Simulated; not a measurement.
Put Ge5Pt in P-3m1 (No. 164): Ge on 2d, 2d, 2c, 2c and 2d; Pt on 2d. The guess for Ge5Pt was proposed by analogy with related compounds.

Computed with DFT PBE, scalar-relativistic, plane waves, PAW. Cutoff 420 eV, Γ-centred mesh, Gaussian smearing, no spin polarisation.

The zero of energy is the elements' standard structures at the same level; no fitted shifts are applied.

**Question.** Give the relaxed lattice parameters and positions.

**Answer.**

Space group P-3m1 (No. 164). a = 4.068 Å, b = 4.068 Å, c = 18.424 Å, α = 90.00°, β = 90.00°, γ = 120.00°
```csv
atom,site,symmetry,x,y,z
Ge,2d,3m.,0.6667,0.3333,0.9774
Ge,2d,3m.,0.6667,0.3333,0.8413
Ge,2c,3m.,0.0000,0.0000,0.2037
Ge,2c,3m.,0.0000,0.0000,0.3399
Ge,2d,3m.,0.6667,0.3333,0.5480
Pt,2d,3m.,0.6667,0.3333,0.3999
```

Ge on its first site has 4 Ge at 2.49–2.51 Å; around Ge on its second site lie 4 Ge at 2.49–2.51 Å; Ge on its third site is surrounded by 4 Ge at 2.49–2.51 Å; around Pt lie 7 Ge at 2.54–2.73 Å; 2 more sites not described. Another local minimum with the same sites may exist.

**Question.** And its energy and gap?

**Answer.** The energy over the elements is −0.12 eV/atom and the gap on the 12×12×2 mesh of the 12-atom cell is 0 eV (a metal). It lies below the elements, which doesn't yet make it stable against other compounds or structures.

The last run used Gaussian smearing of 0.10 eV. These runs have no spin–orbit coupling, which can matter for Pt. A later test with randomly moved atoms came back to the same energy, though modes that don't fit the test's cell weren't probed.

Cost: of two of the runs behind this (PBE cell relaxation; inputs of 12 atoms), the shorter took 51 s of wall time and the longer 10 min, on one thread of Arm Neoverse V2. Launch command: `dft run input.yaml --threads 1 --pin off --max-ram 2560MiB --backend cpu --events-out ev --progress --plain --runs-dir out`. The hosts were shared, so the times are rough. The program was a development build.
